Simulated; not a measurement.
input.yaml

```yaml
crystal:
  lattice:
    - [-1.5449231763, 1.2664193896, 1.130216767]
    - [1.2664193896, -1.5449231763, 1.130216767]
    - [2.7910081488, 2.7910081488, -1.6402969624]
  atoms:
    - { symbol: Be, position: [0.9583858667, 0.0416141333, 1.0] }
    - { symbol: Be, position: [0.7916141333, 0.2083858667, 0.5] }
hamiltonian:
  xc: pbe
  pseudopotentials:
    kind: paw
    paw:
      Be: "pseudopotentials/Be.paw"
basis:
  ecutwfc: 420
  fft_grid_basis: typed
kpoints:
  mp_grid: { grid: [30, 30, 15], shift: [0, 0, 0] }
magnetization:
  spin_polarized: false
scf:
  occupations: { method: fermi_dirac, width: 0.1 }
output:
  stress: true
```

Terminal output

```
Engine: dft, x86_64-unknown-linux-gnu
Pseudopotentials: kind: paw
Pseudopotential: Be, paw, valence charge 2, recommended cutoff 420 eV (normal) 
Functional definition: PBE
  parameter kappa = 0.804
  parameter beta = 0.06672455060314922
  exchange = pbe_x(kappa = kappa, mu = beta*pi^2/3)
  correlation = pbe_c(beta = beta)
Crystal: 2 atoms, lattice volume = 16.452 Å³
Basis set: ecut = 420 eV, 313 PW (Γ)
Bands: 6, of which v1, the nominal top of the filled ones, is band 2 counted from 1 (1 counted from 0)
Symmetry: 4 space group operations
Space group: C2/c (ITA 15), of the structure as read, at distance tolerance 2.5e-5 Å
k-points: 3496 of 13500
Non-local potential: Be, projectors of the file, l = 0: 2, l = 1: 2, l = 2: 1
PAW form: soft (Blöchl's): semilocal exchange-correlation on the pseudo side does not see the compensation charge
PAW one-centre angular grid: Be, 110 points (default); XC on 64 Gauss nodes
Initial density: superposition of atomic densities (neutral atoms: chi_scale 0, normalization atom), corrected by the library's trained network
Initial wavefunctions: pseudopotential atomic-orbital guess
Functional: x = pbe(κ = 0.804, μ = 0.2195149727645171), c = pbe(β = 0.06672455060314922)
SCF iter   1: F=—  HF=-185.521794 eV  |F-HF|=—  |Δ(HF+E_count)|=         —  Δρ=9.67e-4  dr2=1.02e-4  ethr=1.77e-3  ⟨swp⟩=5.4  Hψ=182365  notcnv=0
SCF iter   2: F=—  HF=-185.521801 eV  |F-HF|=—  |Δ(HF+E_count)|=   7.61e-6  Δρ=6.00e-4  dr2=4.11e-5  ethr=2.55e-6  ⟨swp⟩=1.4  Hψ=50349  notcnv=0
SCF iter   3: F=—  HF=-185.521784 eV  |F-HF|=—  |Δ(HF+E_count)|=   1.70e-5  Δρ=2.23e-5  dr2=4.24e-8  ethr=1.03e-6  ⟨swp⟩=1.0  Hψ=20976  notcnv=0
iter 4 did not close the SCF: its close was put off for the readings that it lacked (scf_convergence_deferred on its scf_iter line)
SCF iter   4: F=-185.521784 eV  HF=-185.521784 eV  |F-HF|=1.78e-10  |Δ(HF+E_count)|=   2.66e-7  Δρ=3.48e-6  dr2=1.48e-9  ethr=1.06e-9  ⟨swp⟩=2.2  Hψ=27070  notcnv=0
iter 5 did not close the SCF: its close was put off for the readings that it lacked (scf_convergence_deferred on its scf_iter line)
SCF iter   5: F=-185.521784 eV  HF=-185.521784 eV  |F-HF|=2.90e-12  |Δ(HF+E_count)|=  1.53e-10  Δρ=5.29e-7  dr2=2.66e-11  ethr=3.69e-11  ⟨swp⟩=1.0  Hψ=20976  notcnv=0
SCF iter   6: F=-185.521784 eV  HF=-185.521784 eV  |F-HF|=2.84e-14  |Δ(HF+E_count)|=  3.58e-12  Δρ=1.95e-8  dr2=3.84e-14  ethr=1.00e-12  ⟨swp⟩=1.0  Hψ=52449  notcnv=0
SCF 1 converged in 6 iterations: F = -185.521784 eV  dr2 = 3.84e-14
SCF converged after 6 iterations
Free energy (F): -185.521784 eV
Harris-Foulkes:  -185.521784 eV  (|F-HF|=2.84e-14)
Internal energy: -185.518070 eV  (E = F + TS)
E sigma→0 (E₀):  -185.519927 eV
Entropy (-TS):   -0.003714 eV (-1.857 meV/atom)
Fermi energy:    7.782680 eV
--- Per-component energies (eV) ---
  E_band       = 11.287986
  E_kinetic    = 41.038527
  E_local      = 5.342443  (includes V_loc(G=0)·N_el)
  E_nonlocal   = 8.712054
  E_hartree    = 0.079016
  E_xc         = -39.221394
  E_vxc        = -41.169248  (∫ρ·V_xc dr)
  E_paw        = -119.078202  (= ΣΔE_a)
  E_vpaw       = -2.793820  (= ΣTr[D̂ρ^β])
  E_aug_tail   = -0.000001  (compensation charges beyond the density's cutoff)
  E_ewald      = -82.390513
  E_smearing   = -0.003714  (= −TS)
  E_closure    = 0.000000  (closes the sum)
  Σ components = -185.521784   (vs F -185.521784, Δ=0.00e0)
--- Stress (GPa, compression-positive) ---
       -4.560904      -0.051863      -0.052432
       -0.051863      -4.560904      -0.052432
       -0.052432      -0.052432      -4.462544
  P = ⅓ Tr σ = -4.5281 GPa (-45.281 kbar)
```

Cost: the PBE equation of state behind this (2 atoms in its input) took 40 s of wall time on one thread (processor not recorded). The program was a development build.
